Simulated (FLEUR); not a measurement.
# Collinear magnetic orders of 1 ML Co on W(001), 3 substrate layers with FLEUR, part 2 of 3

Wanted: the moments of 1 ML Co on W(001), 3 substrate layers and the energy of each order that was tried.

FLEUR MaX-R8.1; LDA (VWN); all-electron FLAPW film, Dirac cores, scalar-relativistic bands.

So far, largest spin moment in the muffin-tin sphere (μB): step 2 (start 1: ferro +) 0.803.

## Step 3: Start 2: antiferro q=(1/2,1/2,0) +-

Reversing part of the moments tests the sign of the couplings between them.

This order needs a doubled cell of 8 atoms. The mesh is halved along the doubled vector, so that both cells sample the same points. The k list default-1 (kpts.xml, not shown) is a Γ-centred 4×8×1 mesh.

inp.xml

```
<?xml version="1.0" encoding="UTF-8" standalone="no"?>
<fleurInput fleurInputVersion="0.39">
   <comment>
      CoW3
   </comment>
   <calculationSetup>
      <cutoffs Kmax="3.6" Gmax="10.8" GmaxXC="10.8" numbands="0"/>
      <scfLoop itmax="120" minDistance="0.00002" maxIterBroyd="15" imix="Anderson" alpha="0.03" precondParam="0.0" spinf="2.0" sdNocoIR="T"/>
      <coreElectrons ctail="T" frcor="F" kcrel="0" coretail_lmax="0"/>
      <xcFunctional name="vwn" relativisticCorrections="F"/>
      <magnetism jspins="2"/>
      <soc l_soc="F" theta="0.0" phi="0.0" spav="F"/>
      <expertModes spex="0" secvar="F"/>
      <geometryOptimization l_f="F" forcealpha="1.0" forcemix="BFGS" epsdisp="0.00001" epsforce="0.00001"/>
      <ldaU l_linMix="F" mixParam="0.05" spinf="1.0"/>
   </calculationSetup>
   <cell>
      <bzIntegration valenceElectrons="118.0" mode="hist" fermiSmearingEnergy="0.00183747">
         <kPointListSelection listName="default-1"/>
         <xi:include xmlns:xi="http://www.w3.org/2001/XInclude" href="kpts.xml"> </xi:include>
      </bzIntegration>
      <xi:include xmlns:xi="http://www.w3.org/2001/XInclude" href="sym.xml"> </xi:include>
      <filmLattice scale="1.0" dVac="14.06" dTilda="16.56">
         <bravaisMatrixFilm>
            <row-1>   11.9607947385207467     0.0000000000000000</row-1>
            <row-2>    5.9803973692603734     5.9803973692603734</row-2>
         </bravaisMatrixFilm>
         <vacuumEnergyParameters vacuum="1" spinUp="-.25" spinDown="-.25"/>
         <vacuumEnergyParameters vacuum="2" spinUp="-.25" spinDown="-.25"/>
      </filmLattice>
   </cell>
   <atomSpecies>
      <species name="Tungsten (W)" element="W" atomicNumber="74">
         <mtSphere radius="2.35" gridPoints="777" logIncrement="0.017"/>
         <atomicCutoffs lmax="6" lnonsphr="4"/>
         <electronConfig flipSpins="F">
            <coreConfig>(1s1/2) (2s1/2) (2p1/2) (2p3/2) (3s1/2) (3p1/2) (3p3/2) (4s1/2) (3d3/2) (3d5/2) (4p1/2) (4p3/2) (4d3/2) (4d5/2) (4f5/2) (4f7/2)</coreConfig>
            <valenceConfig>(5s1/2) (5p1/2) (5p3/2) (6s1/2) (5d3/2) (5d5/2)</valenceConfig>
            <stateOccupation state="(5d3/2)" spinUp="0.800000" spinDown="0.800000"/>
            <stateOccupation state="(5d5/2)" spinUp="1.200000" spinDown="1.200000"/>
         </electronConfig>
         <energyParameters s="6" p="6" d="5" f="5"/>
         <lo type="SCLO" l="0" n="5" eDeriv="0"/>
         <lo type="SCLO" l="1" n="5" eDeriv="0"/>
      </species>
      <species name="Cobalt (Co2.000" element="Co" atomicNumber="27">
         <mtSphere radius="2.35" gridPoints="777" logIncrement="0.016"/>
         <atomicCutoffs lmax="6" lnonsphr="4"/>
         <electronConfig flipSpins="F">
            <coreConfig>(1s1/2) (2s1/2) (2p1/2) (2p3/2)</coreConfig>
            <valenceConfig>(3s1/2) (3p1/2) (3p3/2) (4s1/2) (3d3/2) (3d5/2)</valenceConfig>
            <stateOccupation state="(3d3/2)" spinUp="1.5" spinDown="1.3"/>
            <stateOccupation state="(3d5/2)" spinUp="3.0" spinDown="1.2"/>
         </electronConfig>
         <energyParameters s="4" p="4" d="3" f="4"/>
         <lo type="SCLO" l="0" n="3" eDeriv="0"/>
         <lo type="SCLO" l="1" n="3" eDeriv="0"/>
      </species>
      <species name="Cobalt (Co-2.000" element="Co" atomicNumber="27">
         <mtSphere radius="2.35" gridPoints="777" logIncrement="0.016"/>
         <atomicCutoffs lmax="6" lnonsphr="4"/>
         <electronConfig flipSpins="F">
            <coreConfig>(1s1/2) (2s1/2) (2p1/2) (2p3/2)</coreConfig>
            <valenceConfig>(3s1/2) (3p1/2) (3p3/2) (4s1/2) (3d3/2) (3d5/2)</valenceConfig>
            <stateOccupation state="(3d3/2)" spinUp="1.3" spinDown="1.5"/>
            <stateOccupation state="(3d5/2)" spinUp="1.2" spinDown="3.0"/>
         </electronConfig>
         <energyParameters s="4" p="4" d="3" f="4"/>
         <lo type="SCLO" l="0" n="3" eDeriv="0"/>
         <lo type="SCLO" l="1" n="3" eDeriv="0"/>
      </species>
   </atomSpecies>
   <atomGroups>
      <atomGroup species="Tungsten (W)">
         <filmPos label="                   1">.0000000000 .0000000000 -4.2783241851</filmPos>
         <filmPos label="                   2">1.000/2.000 .0000000000 -4.2783241851</filmPos>
         <force calculate="T" relaxXYZ="TTT"/>
      </atomGroup>
      <atomGroup species="Tungsten (W)">
         <filmPos label="                   3">.0000000000 1.000/2.000 -1.2881224519</filmPos>
         <force calculate="T" relaxXYZ="TTT"/>
      </atomGroup>
      <atomGroup species="Tungsten (W)">
         <filmPos label="                   4">1.000/2.000 1.000/2.000 -1.2881224519</filmPos>
         <force calculate="T" relaxXYZ="TTT"/>
      </atomGroup>
      <atomGroup species="Tungsten (W)">
         <filmPos label="                   5">.0000000000 .0000000000 1.7020442684</filmPos>
         <filmPos label="                   6">1.000/2.000 .0000000000 1.7020442684</filmPos>
         <force calculate="T" relaxXYZ="TTT"/>
      </atomGroup>
      <atomGroup species="Cobalt (Co2.000">
         <filmPos label="                   7">.0000000000 1.000/2.000 4.2783241851</filmPos>
         <force calculate="T" relaxXYZ="TTT"/>
      </atomGroup>
      <atomGroup species="Cobalt (Co-2.000">
         <filmPos label="                   8">1.000/2.000 1.000/2.000 4.2783241851</filmPos>
         <force calculate="T" relaxXYZ="TTT"/>
      </atomGroup>
   </atomGroups>
   <output dos="F" band="F" slice="F">
      <bandDOS minEnergy="-.5*Htr" maxEnergy="0.5*Htr" sigma="0.015" storeEVData="T"/>
      <plotting iplot="0" polar="F">
         <plot TwoD="T" vec1="  1.0  0.0  0.0" vec2="  0.0  1.0  0.0" vec3="  0.0  0.0  1.0" zero="  0.0  0.0 -0.5" file="plot"/>
      </plotting>
      <moessbauerParams electricFieldGradient="F" isomerShift="F" coreHyperfine="F" valenceHyperfine="F"/>
   </output>
</fleurInput>
```

crystal.txt

```
CoW3
&input film=T cartesian=F /
6.32938000000  0.00000000000  0.00000000000
3.16469000000  3.16469000000  0.00000000000
0.00000000000  0.00000000000  1.00000000000
1.8897261246
1.0 1.0 1.0

8
74 0.00000000000  0.00000000000  -4.27832418511
74 0.50000000000  0.00000000000  -4.27832418511
74 0.00000000000  0.50000000000  -1.28812245194
74 0.50000000000  0.50000000000  -1.28812245194
74 0.00000000000  0.00000000000  1.70204426838
74 0.50000000000  0.00000000000  1.70204426838
27 0.00000000000  0.50000000000  4.27832418511 : 2.000
27 0.50000000000  0.50000000000  4.27832418511 : -2.000

&kpt div1=4 div2=8 div3=1 gamma=T /
```

On the command line:

```console
$ OMP_NUM_THREADS=1 inpgen -f crystal.txt > inpgen.log  # inp.xml is then edited as shown
$ OMP_NUM_THREADS=1 mpirun -n 4 fleur_MPI > fleur.log
```

The log of the run:

```text
[banner, memory and clock lines left out]
Welcome to FLEUR        (www.flapw.de)
      MaX-Release 8.1          (www.max-centre.eu)

 ========== k-point set info ==========
 Selected k-point list: default-1
 k-point list type: mesh
 0 x 0 x 0
 Number of k points: 16

 ------------Calculation Setup---------------------------
 Number of PE/node        :            4
 Number of OMP-threads    :            1
 k-points in parallel     :            4
 pe's per k-point         :            1
 No of k-point loops      :            4
 Eigenvalue solver        :       lapack
 Number of basis functions:          990
 Approximate size of matrices (H+S) per k-point:         0.029 GB
 Iteration:     1   Distance:      15.53571057 me/bohr^3
 Iteration:     2   Distance:      18.68693124 me/bohr^3
 Iteration:     3   Distance:      14.61021172 me/bohr^3
 Iteration:     4   Distance:      17.51403918 me/bohr^3
 Iteration:     5   Distance:       9.29826915 me/bohr^3
 Iteration:     6   Distance:       9.47753090 me/bohr^3
 Iteration:     7   Distance:       7.82721473 me/bohr^3
 Iteration:     8   Distance:       4.85684263 me/bohr^3
 Iteration:     9   Distance:       3.51135265 me/bohr^3
 Iteration:    10   Distance:       5.29454250 me/bohr^3
[... 32 iterations left out ...]
 Iteration:    43   Distance:       0.00015013 me/bohr^3
 Iteration:    44   Distance:       0.00022787 me/bohr^3
 Iteration:    45   Distance:       0.00018553 me/bohr^3
 Iteration:    46   Distance:       0.00020732 me/bohr^3
 Iteration:    47   Distance:       0.00018618 me/bohr^3
 Iteration:    48   Distance:       0.00011957 me/bohr^3
 Iteration:    49   Distance:       0.00009794 me/bohr^3
 Iteration:    50   Distance:       0.00005797 me/bohr^3
 Iteration:    51   Distance:       0.00004357 me/bohr^3
 Iteration:    52   Distance:       0.00001584 me/bohr^3

 ********************************************************************
 Run finished successfully
 Stop message:
   all done
 ********************************************************************

--- out.xml (last complete iteration) ---
<iteration numberForCurrentRun="   52" overallNumber="   52">
         [... left out ...]
         <bandgap value="0.0003408280" units="eV"/>
         <sumValenceSingleParticleEnergies value="-148.1593060389" units="Htr"/>
         <FermiEnergy value="-0.1766096341" units="Htr"/>
         <valenceDensity>
            <mtCharges spin="1">
               <mtCharge atomType="1" total="5.6836403" s="1.1549437" p="3.0117357" d="1.5055337" f="0.0096850"/>
               <mtCharge atomType="2" total="5.7692008" s="1.1655390" p="3.0703106" d="1.5118981" f="0.0180898"/>
               <mtCharge atomType="3" total="5.7590810" s="1.1640995" p="3.0675781" d="1.5054571" f="0.0185237"/>
               <mtCharge atomType="4" total="5.7025083" s="1.1585000" p="3.0605136" d="1.4631103" f="0.0172344"/>
               <mtCharge atomType="5" total="8.6472134" s="1.2214649" p="3.1420506" d="4.2741460" f="0.0075000"/>
               <mtCharge atomType="6" total="7.3412927" s="1.2081617" p="3.1271122" d="2.9962725" f="0.0076922"/>
            </mtCharges>
            <mtCharges spin="2">
               <mtCharge atomType="1" total="5.6836403" s="1.1549437" p="3.0117357" d="1.5055337" f="0.0096850"/>
               <mtCharge atomType="2" total="5.7590810" s="1.1640995" p="3.0675781" d="1.5054571" f="0.0185237"/>
               <mtCharge atomType="3" total="5.7692008" s="1.1655390" p="3.0703106" d="1.5118981" f="0.0180898"/>
               <mtCharge atomType="4" total="5.7025083" s="1.1585000" p="3.0605136" d="1.4631103" f="0.0172344"/>
               <mtCharge atomType="5" total="7.3412927" s="1.2081617" p="3.1271122" d="2.9962724" f="0.0076922"/>
               <mtCharge atomType="6" total="8.6472134" s="1.2214649" p="3.1420506" d="4.2741460" f="0.0075000"/>
            </mtCharges>
            <spinDependentCharge spin="1" total="59.0000003" interstitial="8.4092576" mtSpheres="50.2890851" vacuum1="0.0953273" vacuum2="0.2063303"/>
            <spinDependentCharge spin="2" total="59.0000002" interstitial="8.4092576" mtSpheres="50.2890851" vacuum1="0.0953273" vacuum2="0.2063303"/>
            <totalCharge value="118.0000005127"/>
         </valenceDensity>
         [... left out ...]
         <magneticMomentsInMTSpheres units="muBohr">
            <globalMagMoment atomType="1" vec="0.00000   0.00000   0.00000"/>
            <localMagMoment atomType="1" vec="0.00000   0.00000   0.00000"/>
            <globalMagMoment atomType="2" vec="0.00000   0.00000   0.01012"/>
            <localMagMoment atomType="2" vec="0.00000   0.00000   0.01012"/>
            <globalMagMoment atomType="3" vec="0.00000   0.00000  -0.01012"/>
            <localMagMoment atomType="3" vec="0.00000   0.00000  -0.01012"/>
            <globalMagMoment atomType="4" vec="0.00000   0.00000   0.00000"/>
            <localMagMoment atomType="4" vec="0.00000   0.00000   0.00000"/>
            <globalMagMoment atomType="5" vec="0.00000   0.00000   1.30592"/>
            <localMagMoment atomType="5" vec="0.00000   0.00000   1.30592"/>
            <globalMagMoment atomType="6" vec="0.00000   0.00000  -1.30592"/>
            <localMagMoment atomType="6" vec="0.00000   0.00000  -1.30592"/>
         </magneticMomentsInMTSpheres>
         [... left out ...]
         <totalEnergy value="   -99722.5000706686" units="Htr">
            <sumOfEigenvalues value="   -61230.1911262122">
               <coreElectrons value="-61082.0318201733"/>
               <valenceElectrons value="-148.1593060389"/>
            </sumOfEigenvalues>
            <densityCoulombPotentialIntegral value="-170588.3666989699"/>
            <densityEffectivePotentialIntegral value="-173255.6176912253"/>
            <chargeDenXCDenIntegral value="-2009.7610196330"/>
            <FockExchangeEnergyValence value="0.0000000000"/>
            <FockExchangeEnergyCore value="0.0000000000"/>
         [... left out ...]
            <atomTypeDependentContributions atomType="3">
[... rest left out ...]
```

The job ended after 5.5 min (4 MPI ranks of AMD EPYC 7R13 (Zen 3), shared host; peak memory 0.72 GiB).

Spin moment in the muffin-tin sphere by atom:

| atom | spin moment in the muffin-tin sphere (μB) |
| --- | --- |
| W1 | 0.00 |
| W2 | 0.00 |
| W3 | 0.01 |
| W4 | -0.01 |
| W5 | 0.00 |
| W6 | 0.00 |
| Co7 | 1.31 |
| Co8 | -1.31 |

Read from the output:

```yaml
free_energy: -2713587.5483 eV
program_s_band_gap_on_this_mesh_in_a_metal_only_a_level_spacing: 3.41e-4 eV
magnetization: 0 μB
final_state: antiferromagnetic
```

It lies 44.1 meV a seeded atom under the first start, and its largest moment is 1.31 μB against 0.803 μB.

## Step 4: Start 3: antiferro q=(0,1/2,0) +-

An opposed order shows whether neighbours prefer unlike signs.

This order needs a doubled cell of 8 atoms. The mesh is halved along the doubled vector, so that both cells sample the same points. The k list default-1 (kpts.xml, not shown) is a Γ-centred 8×4×1 mesh.

Changes to inp.xml since step 3:

```diff
@@ -24,4 +24,4 @@
          <bravaisMatrixFilm>
-            <row-1>   11.9607947385207467     0.0000000000000000</row-1>
-            <row-2>    5.9803973692603734     5.9803973692603734</row-2>
+            <row-1>    5.9803973692603734     0.0000000000000000</row-1>
+            <row-2>    0.0000000000000000    11.9607947385207467</row-2>
          </bravaisMatrixFilm>
@@ -75,3 +75,3 @@
          <filmPos label="                   1">.0000000000 .0000000000 -4.2783241851</filmPos>
-         <filmPos label="                   2">1.000/2.000 .0000000000 -4.2783241851</filmPos>
+         <filmPos label="                   2">.0000000000 1.000/2.000 -4.2783241851</filmPos>
          <force calculate="T" relaxXYZ="TTT"/>
@@ -79,3 +79,3 @@
       <atomGroup species="Tungsten (W)">
-         <filmPos label="                   3">.0000000000 1.000/2.000 -1.2881224519</filmPos>
+         <filmPos label="                   3">1.000/2.000 1.000/4.000 -1.2881224519</filmPos>
          <force calculate="T" relaxXYZ="TTT"/>
@@ -83,3 +83,3 @@
       <atomGroup species="Tungsten (W)">
-         <filmPos label="                   4">1.000/2.000 1.000/2.000 -1.2881224519</filmPos>
+         <filmPos label="                   4">1.000/2.000 -1.000/4.000 -1.2881224519</filmPos>
          <force calculate="T" relaxXYZ="TTT"/>
@@ -88,3 +88,3 @@
          <filmPos label="                   5">.0000000000 .0000000000 1.7020442684</filmPos>
-         <filmPos label="                   6">1.000/2.000 .0000000000 1.7020442684</filmPos>
+         <filmPos label="                   6">.0000000000 1.000/2.000 1.7020442684</filmPos>
          <force calculate="T" relaxXYZ="TTT"/>
@@ -92,3 +92,3 @@
       <atomGroup species="Cobalt (Co2.000">
-         <filmPos label="                   7">.0000000000 1.000/2.000 4.2783241851</filmPos>
+         <filmPos label="                   7">1.000/2.000 1.000/4.000 4.2783241851</filmPos>
          <force calculate="T" relaxXYZ="TTT"/>
@@ -96,3 +96,3 @@
       <atomGroup species="Cobalt (Co-2.000">
-         <filmPos label="                   8">1.000/2.000 1.000/2.000 4.2783241851</filmPos>
+         <filmPos label="                   8">1.000/2.000 -1.000/4.000 4.2783241851</filmPos>
          <force calculate="T" relaxXYZ="TTT"/>
```

crystal.txt

```
CoW3
&input film=T cartesian=F /
3.16469000000  0.00000000000  0.00000000000
0.00000000000  6.32938000000  0.00000000000
0.00000000000  0.00000000000  1.00000000000
1.8897261246
1.0 1.0 1.0

8
74 0.00000000000  0.00000000000  -4.27832418511
74 0.00000000000  0.50000000000  -4.27832418511
74 0.50000000000  0.25000000000  -1.28812245194
74 0.50000000000  0.75000000000  -1.28812245194
74 0.00000000000  0.00000000000  1.70204426838
74 0.00000000000  0.50000000000  1.70204426838
27 0.50000000000  0.25000000000  4.27832418511 : 2.000
27 0.50000000000  0.75000000000  4.27832418511 : -2.000

&kpt div1=8 div2=4 div3=1 gamma=T /
```

The log of the run:

```text
[banner, memory and clock lines left out]
Welcome to FLEUR        (www.flapw.de)
      MaX-Release 8.1          (www.max-centre.eu)

 ========== k-point set info ==========
 Selected k-point list: default-1
 k-point list type: mesh
 0 x 0 x 0
 Number of k points: 16

 [... set-up left out ...]
 Iteration:     1   Distance:      15.27370235 me/bohr^3
 Iteration:     2   Distance:      18.05038721 me/bohr^3
 Iteration:     3   Distance:      15.08208916 me/bohr^3
 Iteration:     4   Distance:      17.45102930 me/bohr^3
 Iteration:     5   Distance:      10.11723030 me/bohr^3
[...]
<sumOfEigenvalues value="   -61232.0231588151">
               <coreElectrons value="-61083.5437109339"/>
               <valenceElectrons value="-148.4794478812"/>
            </sumOfEigenvalues>
            <densityCoulombPotentialIntegral value="-170590.1706586256"/>
            <densityEffectivePotentialIntegral value="-173257.4012852134"/>
            <chargeDenXCDenIntegral value="-2009.7461203467"/>
            <FockExchangeEnergyValence value="0.0000000000"/>
            <FockExchangeEnergyCore value="0.0000000000"/>
         [... left out ...]
            <atomTypeDependentContributions atomType="3">
[... rest left out ...]
```

Wall time 5.7 min (4 MPI ranks); peak memory 0.77 GiB; 23 min of CPU time.

Spin moment in the muffin-tin sphere by atom:

| atom | spin moment in the muffin-tin sphere (μB) |
| --- | --- |
| W1 | 0.000 |
| W2 | 0.000 |
| W3 | 0.009 |
| W4 | -0.009 |
| W5 | 0.000 |
| W6 | 0.000 |
| Co7 | 0.987 |
| Co8 | -0.987 |

This step gave:

| Property | Result |
| --- | --- |
| free energy | -2713587.4776 eV |
| program's band gap on this mesh (in a metal only a level spacing) | 0 eV |
| magnetization | 0 μB |
| final state | antiferromagnetic |

It lies 8.71 meV a seeded atom under the first start, and its largest moment is 0.987 μB against 0.803 μB.

(Continued in part 3 of 3.)

[Logs and program files are shortened in this print: banners, set-up blocks, solver, clock and traceback lines can be left out without a mark of their own.]

[Logs are printed without paths, hosts, clocks, repeated set-up lines and the standing remarks that a program may print on its own settings, such as how far it seeks lower states.]

[Hosts, paths, dates, database ids (printed as entryN), source tags and the programs' standing remarks are cut or masked in the printed files.]

[Where a cell is said to come from a database of computed structures, the database is the Materials Project.]
